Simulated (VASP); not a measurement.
# GaN: thermal conductivity by swapped velocities (Müller-Plathe)

GaN, F-43m (no. 216), 448 atoms in the cell. PBE, reverse non-equilibrium molecular dynamics; PAW potentials Ga, N (PBE set).

Ensemble: NVE with velocity swaps; Target temperature (K): 400; Forces from: machine-learned force field; Force field trained on: 32 atoms, 2x2x2 mesh.

## Input

INCAR.step1:
```
SYSTEM = GaN
ML_LMLFF = .True.       
ML_MODE  = run          
IBRION   = 0              ! ionic algorithm
ISYM     = 0            
ML_OUTBLOCK= 10           
TEBEG    = 400          
TEEND    = 400          
MDALGO   = 3            
LANGEVIN_GAMMA= 10 10        
ISIF     = 2              ! what is computed and relaxed
NSW      = 4000           ! ionic steps
POTIM    = 1.0            ! step
RANDOM_SEED= 952962 0 0    
```

INCAR.step2, as INCAR.step1 but for:
```
- ML_OUTBLOCK = 10
- MDALGO = 3
- LANGEVIN_GAMMA = 10 10
- NSW = 4000
+ ML_OUTBLOCK = 200
+ MDALGO = 1
+ ANDERSEN_PROB = 0.0
+ NSW = 120000
+ FMP_ACTIVE = .TRUE. .TRUE.
+ FMP_DIRECTION = 3
+ FMP_SNUMBER = 12
+ FMP_SWAPNUM = 1
+ FMP_PERIOD = 200
```

KPOINTS:
```
k-points
0
Gamma
  1 1 1
```

POSCAR.step1:
```
GaN
1.0
    9.0140024300      0.0000000000      0.0000000000
    0.0000000000      9.0140024300      0.0000000000
    0.0000000000      0.0000000000     63.0980170100
Ga N
224 224
Direct
    0.0000000000      0.0000000000      0.0000000000
    0.0000000000      0.0000000000      0.0714285714
    0.0000000000      0.0000000000      0.1428571429
    0.0000000000      0.0000000000      0.2142857143
    0.0000000000      0.0000000000      0.2857142857
    0.0000000000      0.0000000000      0.3571428571
    0.0000000000      0.0000000000      0.4285714286
    0.0000000000      0.0000000000      0.5000000000
    0.0000000000      0.0000000000      0.5714285714
    0.0000000000      0.0000000000      0.6428571429
    0.0000000000      0.0000000000      0.7142857143
    0.0000000000      0.0000000000      0.7857142857
    0.0000000000      0.0000000000      0.8571428571
    0.0000000000      0.0000000000      0.9285714286
    0.0000000000      0.5000000000      0.0000000000
    0.0000000000      0.5000000000      0.0714285714
    0.0000000000      0.5000000000      0.1428571429
    0.0000000000      0.5000000000      0.2142857143
    0.0000000000      0.5000000000      0.2857142857
    0.0000000000      0.5000000000      0.3571428571
    0.0000000000      0.5000000000      0.4285714286
    0.0000000000      0.5000000000      0.5000000000
    0.0000000000      0.5000000000      0.5714285714
    0.0000000000      0.5000000000      0.6428571429
    0.0000000000      0.5000000000      0.7142857143
    0.0000000000      0.5000000000      0.7857142857
    0.0000000000      0.5000000000      0.8571428571
    0.0000000000      0.5000000000      0.9285714286
    0.5000000000      0.0000000000      0.0000000000
    0.5000000000      0.0000000000      0.0714285714
    0.5000000000      0.0000000000      0.1428571429
    0.5000000000      0.0000000000      0.2142857143
    0.5000000000      0.0000000000      0.2857142857
    0.5000000000      0.0000000000      0.3571428571
    0.5000000000      0.0000000000      0.4285714286
    0.5000000000      0.0000000000      0.5000000000
    0.5000000000      0.0000000000      0.5714285714
    0.5000000000      0.0000000000      0.6428571429
    0.5000000000      0.0000000000      0.7142857143
    0.5000000000      0.0000000000      0.7857142857
    0.5000000000      0.0000000000      0.8571428571
    0.5000000000      0.0000000000      0.9285714286
    0.5000000000      0.5000000000      0.0000000000
    0.5000000000      0.5000000000      0.0714285714
    0.5000000000      0.5000000000      0.1428571429
    0.5000000000      0.5000000000      0.2142857143
    0.5000000000      0.5000000000      0.2857142857
    0.5000000000      0.5000000000      0.3571428571
    0.5000000000      0.5000000000      0.4285714286
    0.5000000000      0.5000000000      0.5000000000
    0.5000000000      0.5000000000      0.5714285714
    0.5000000000      0.5000000000      0.6428571429
    0.5000000000      0.5000000000      0.7142857143
    0.5000000000      0.5000000000      0.7857142857
    0.5000000000      0.5000000000      0.8571428571
    0.5000000000      0.5000000000      0.9285714286
    0.0000000000      0.2500000000      0.0357142857
    0.0000000000      0.2500000000      0.1071428571
    0.0000000000      0.2500000000      0.1785714286
    0.0000000000      0.2500000000      0.2500000000
    0.0000000000      0.2500000000      0.3214285714
    0.0000000000      0.2500000000      0.3928571429
    0.0000000000      0.2500000000      0.4642857143
    0.0000000000      0.2500000000      0.5357142857
    0.0000000000      0.2500000000      0.6071428571
    0.0000000000      0.2500000000      0.6785714286
    0.0000000000      0.2500000000      0.7500000000
    0.0000000000      0.2500000000      0.8214285714
    0.0000000000      0.2500000000      0.8928571429
[... 327 lines left out ...]
    0.3750000000      0.3750000000      0.3392857143
    0.3750000000      0.3750000000      0.4107142857
    0.3750000000      0.3750000000      0.4821428571
    0.3750000000      0.3750000000      0.5535714286
    0.3750000000      0.3750000000      0.6250000000
    0.3750000000      0.3750000000      0.6964285714
    0.3750000000      0.3750000000      0.7678571429
    0.3750000000      0.3750000000      0.8392857143
    0.3750000000      0.3750000000      0.9107142857
    0.3750000000      0.3750000000      0.9821428571
    0.3750000000      0.8750000000      0.0535714286
    0.3750000000      0.8750000000      0.1250000000
    0.3750000000      0.8750000000      0.1964285714
    0.3750000000      0.8750000000      0.2678571429
    0.3750000000      0.8750000000      0.3392857143
    0.3750000000      0.8750000000      0.4107142857
    0.3750000000      0.8750000000      0.4821428571
    0.3750000000      0.8750000000      0.5535714286
    0.3750000000      0.8750000000      0.6250000000
    0.3750000000      0.8750000000      0.6964285714
    0.3750000000      0.8750000000      0.7678571429
    0.3750000000      0.8750000000      0.8392857143
    0.3750000000      0.8750000000      0.9107142857
    0.3750000000      0.8750000000      0.9821428571
    0.8750000000      0.3750000000      0.0535714286
    0.8750000000      0.3750000000      0.1250000000
    0.8750000000      0.3750000000      0.1964285714
    0.8750000000      0.3750000000      0.2678571429
    0.8750000000      0.3750000000      0.3392857143
    0.8750000000      0.3750000000      0.4107142857
    0.8750000000      0.3750000000      0.4821428571
    0.8750000000      0.3750000000      0.5535714286
    0.8750000000      0.3750000000      0.6250000000
    0.8750000000      0.3750000000      0.6964285714
    0.8750000000      0.3750000000      0.7678571429
    0.8750000000      0.3750000000      0.8392857143
    0.8750000000      0.3750000000      0.9107142857
    0.8750000000      0.3750000000      0.9821428571
    0.8750000000      0.8750000000      0.0535714286
    0.8750000000      0.8750000000      0.1250000000
    0.8750000000      0.8750000000      0.1964285714
    0.8750000000      0.8750000000      0.2678571429
    0.8750000000      0.8750000000      0.3392857143
    0.8750000000      0.8750000000      0.4107142857
    0.8750000000      0.8750000000      0.4821428571
    0.8750000000      0.8750000000      0.5535714286
    0.8750000000      0.8750000000      0.6250000000
    0.8750000000      0.8750000000      0.6964285714
    0.8750000000      0.8750000000      0.7678571429
    0.8750000000      0.8750000000      0.8392857143
    0.8750000000      0.8750000000      0.9107142857
    0.8750000000      0.8750000000      0.9821428571
```

Commands (each step's output is kept before the next begins):
```
cat potpaw_PBE.64/Ga/POTCAR potpaw_PBE.64/N/POTCAR > POTCAR
cp ../ML_FF ML_FF
cp INCAR.step1 INCAR
cp POSCAR.step1 POSCAR
mpirun -np 8 vasp_std > vasp.out
cp CONTCAR POSCAR
cp ../ML_FF ML_FF
cp INCAR.step2 INCAR
mpirun -np 8 vasp_std > vasp.out
```

## Result

- Thermal conductivity (W/(m K)): 3.90
- Temperature gradient (K/Å): 1.94
- Heat flux (W/m²): 7.55e10
- Energy moved per swap (eV): 0.153
- Length of the cell (Å): 63.1
- Mean temperature (K): 390

Temperature along the cell:

| Slab | Temperature (K) | Atoms |
|---|---|---|
| 1 | 359 | 35.8 |
| 2 | 367 | 40.0 |
| 3 | 378 | 36.4 |
| 4 | 385 | 35.6 |
| 5 | 412 | 40.0 |
| 6 | 416 | 36.2 |
| 7 | 437 | 35.8 |
| 8 | 403 | 40.0 |
| 9 | 387 | 36.1 |
| 10 | 385 | 35.9 |
| 11 | 369 | 40.0 |
| 12 | 376 | 36.2 |

REPORT:
```
MDALGO =   1
         ANDERSEN_PROB =  0.00000000
           FMP_SNUMBER =   12
         FMP_DIRECTION =  3
            FMP_PERIOD =     200
           FMP_SWAPNUM =     1
            FMP_ACTIVE =  T T
               SCALING =       0
                 CNEXP =     9.000   14.000
           RANDOM_SEED =            952962                0                0

   original number of atomic DOF:       1341
   number of independent constraints:      0
   number of active DOF:                1341

========================================
         MD step No.     200
========================================

  >Mueller_Plathe_Method
   tat>        1      12   325.522
   tat>        2       1    70.471
   tat>        3       2   515.723
   tat>        4       3   255.021
   tat>        5       4   249.509
   tat>        6       5   186.804
   tat>        7       6   273.098
   tat>        8       7   368.684
   tat>        9       7   264.243
   tat>       10       8   438.448
   tat>       11       9    38.516
   tat>       12      10    37.809
   tat>       13      11   180.555
   tat>       14      12   268.738
   tat>       15       1   324.545
   tat>       16       1   712.855
[... left out ...]
   tat>       44       1   242.182
   tat>       45       2   308.525
   tat>       46       3   239.343
   tat>       47       4   409.013
   tat>       48       5   745.843
   tat>       49       6   222.944
   tat>       50       6   554.555
   tat>       51       7   482.050
   tat>       52       8   120.550
   tat>       53       9    18.044
   tat>       54      10    15.553
   tat>       55      11   270.939
   tat>       56      12   278.824
   tat>       57       1    81.298
   tat>       58       2   293.492
   tat>       59       3    35.123
   tat>       60       3   511.829
   tat>       61       4   664.604
   tat>       62       5   266.395
   tat>       63       6   335.515
   tat>       64       7   415.788
   tat>       65       8   607.766
   tat>       66       9   222.292
   tat>       67      10   522.788
   tat>       68
```

REPORT.step1:
```
MDALGO =   3
        LANGEVIN_GAMMA =    10.000   10.000
               SCALING =       0
                 CNEXP =     9.000   14.000
           RANDOM_SEED =            952962                0                0

   original number of atomic DOF:       1344
   number of independent constraints:      0
   number of active DOF:                1344

  Atomic velocities initialized by STEP_tb

========================================
         MD step No.      10
========================================

  >Energies
                    E_tot             E_pot             E_kin               EPS                ES
   e_b>   -0.26928396E+04   -0.27061893E+04    0.13349700E+02    0.00000000E+00    0.00000000E+00

  >Temperature
               T_sim     T_inst
   tmprt>    400.000    230.530

           RANDOM_SEED =            952962            29568                0

[... steps left out ...]

========================================
         MD step No.    4000
========================================

  >Energies
                    E_tot             E_pot             E_kin               EPS                ES
   e_b>   -0.26711368E+04   -0.26941672E+04    0.23030429E+02    0.00000000E+00    0.00000000E+00

  >Temperature
               T_sim     T_inst
   tmprt>    400.000    397.701

           RANDOM_SEED =            952962           754688               10
```

OSZICAR:
```
200 T=   390. E= -.26710128E+04 F= -.26935578E+04 E0= -.26935578E+04  EK= 0.22545E+02 SP= 0.00E+00 SK= 0.00E+00
    400 T=   376. E= -.26710018E+04 F= -.26927103E+04 E0= -.26927103E+04  EK= 0.21709E+02 SP= 0.00E+00 SK= 0.00E+00
    600 T=   382. E= -.26710085E+04 F= -.26930990E+04 E0= -.26930990E+04  EK= 0.22091E+02 SP= 0.00E+00 SK= 0.00E+00
    800 T=   394. E= -.26710081E+04 F= -.26937763E+04 E0= -.26937763E+04  EK= 0.22768E+02 SP= 0.00E+00 SK= 0.00E+00
   1000 T=   372. E= -.26710102E+04 F= -.26925021E+04 E0= -.26925021E+04  EK= 0.21492E+02 SP= 0.00E+00 SK= 0.00E+00
   1200 T=   381. E= -.26710101E+04 F= -.26930325E+04 E0= -.26930325E+04  EK= 0.22022E+02 SP= 0.00E+00 SK= 0.00E+00
   1400 T=   390. E= -.26710059E+04 F= -.26935378E+04 E0= -.26935378E+04  EK= 0.22532E+02 SP= 0.00E+00 SK= 0.00E+00
   1600 T=   390. E= -.26710125E+04 F= -.26935455E+04 E0= -.26935455E+04  EK= 0.22533E+02 SP= 0.00E+00 SK= 0.00E+00
   1800 T=   399. E= -.26710132E+04 F= -.26940886E+04 E0= -.26940886E+04  EK= 0.23075E+02 SP= 0.00E+00 SK= 0.00E+00
   2000 T=   381. E= -.26710059E+04 F= -.26930292E+04 E0= -.26930292E+04  EK= 0.22023E+02 SP= 0.00E+00 SK= 0.00E+00
[... left out ...]
 101600 T=   392. E= -.26709999E+04 F= -.26936671E+04 E0= -.26936671E+04  EK= 0.22667E+02 SP= 0.00E+00 SK= 0.00E+00
 104600 T=   380. E= -.26709955E+04 F= -.26929441E+04 E0= -.26929441E+04  EK= 0.21949E+02 SP= 0.00E+00 SK= 0.00E+00
 107800 T=   378. E= -.26710028E+04 F= -.26928351E+04 E0= -.26928351E+04  EK= 0.21832E+02 SP= 0.00E+00 SK= 0.00E+00
 110800 T=   375. E= -.26709982E+04 F= -.26926528E+04 E0= -.26926528E+04  EK= 0.21655E+02 SP= 0.00E+00 SK= 0.00E+00
 113800 T=   385. E= -.26710037E+04 F= -.26932741E+04 E0= -.26932741E+04  EK= 0.22270E+02 SP= 0.00E+00 SK= 0.00E+00
 117000 T=   405. E= -.26710015E+04 F= -.26944077E+04 E0= -.26944077E+04  EK= 0.23406E+02 SP= 0.00E+00 SK= 0.00E+00
 120000 T=   380. E= -.26709989E+04 F= -.26929536E+04 E0= -.26929536E+04  EK= 0.21955E+02 SP= 0.00E+00 SK= 0.00E+00
```

OSZICAR.step1:
```
10 T=   231. E= -.26928396E+04 F= -.27061893E+04 E0= -.27061893E+04  EK= 0.13350E+02 SP= 0.00E+00 SK= 0.00E+00
     20 T=   228. E= -.26914079E+04 F= -.27046238E+04 E0= -.27046238E+04  EK= 0.13216E+02 SP= 0.00E+00 SK= 0.00E+00
     30 T=   242. E= -.26898415E+04 F= -.27038827E+04 E0= -.27038827E+04  EK= 0.14041E+02 SP= 0.00E+00 SK= 0.00E+00
     40 T=   179. E= -.26872900E+04 F= -.26976312E+04 E0= -.26976312E+04  EK= 0.10341E+02 SP= 0.00E+00 SK= 0.00E+00
     50 T=   284. E= -.26852688E+04 F= -.27017155E+04 E0= -.27017155E+04  EK= 0.16447E+02 SP= 0.00E+00 SK= 0.00E+00
     60 T=   256. E= -.26840356E+04 F= -.26988693E+04 E0= -.26988693E+04  EK= 0.14834E+02 SP= 0.00E+00 SK= 0.00E+00
     70 T=   263. E= -.26823166E+04 F= -.26975331E+04 E0= -.26975331E+04  EK= 0.15216E+02 SP= 0.00E+00 SK= 0.00E+00
     80 T=   308. E= -.26813786E+04 F= -.26992142E+04 E0= -.26992142E+04  EK= 0.17836E+02 SP= 0.00E+00 SK= 0.00E+00
     90 T=   301. E= -.26806658E+04 F= -.26980716E+04 E0= -.26980716E+04  EK= 0.17406E+02 SP= 0.00E+00 SK= 0.00E+00
    100 T=   320. E= -.26805438E+04 F= -.26990462E+04 E0= -.26990462E+04  EK= 0.18502E+02 SP= 0.00E+00 SK= 0.00E+00
[... left out ...]
   3390 T=   404. E= -.26699487E+04 F= -.26933169E+04 E0= -.26933169E+04  EK= 0.23368E+02 SP= 0.00E+00 SK= 0.00E+00
   3490 T=   379. E= -.26693710E+04 F= -.26913244E+04 E0= -.26913244E+04  EK= 0.21953E+02 SP= 0.00E+00 SK= 0.00E+00
   3590 T=   370. E= -.26719733E+04 F= -.26934133E+04 E0= -.26934133E+04  EK= 0.21440E+02 SP= 0.00E+00 SK= 0.00E+00
   3690 T=   358. E= -.26733303E+04 F= -.26940373E+04 E0= -.26940373E+04  EK= 0.20707E+02 SP= 0.00E+00 SK= 0.00E+00
   3800 T=   392. E= -.26706300E+04 F= -.26933392E+04 E0= -.26933392E+04  EK= 0.22709E+02 SP= 0.00E+00 SK= 0.00E+00
   3900 T=   402. E= -.26711110E+04 F= -.26944135E+04 E0= -.26944135E+04  EK= 0.23303E+02 SP= 0.00E+00 SK= 0.00E+00
   4000 T=   398. E= -.26711368E+04 F= -.26941672E+04 E0= -.26941672E+04  EK= 0.23030E+02 SP= 0.00E+00 SK= 0.00E+00
```

Limits: the forces come from a machine-learned force field (ML_FF) trained on 32 atoms, 2x2x2 mesh in a run that isn't shown, not from a calculation at each step; phonons with free paths longer than the cell are missing, so the conductivity lies far below the bulk's, by a factor of ten to a hundred and more in good conductors, and single runs scatter by up to a third; cells of several lengths, 1/conductivity against 1/length, lead to the bulk value.

VASP 6.6.1 took 1195 s on 8 cores (Intel Xeon 6975P-C (Granite Rapids)), a shared host.
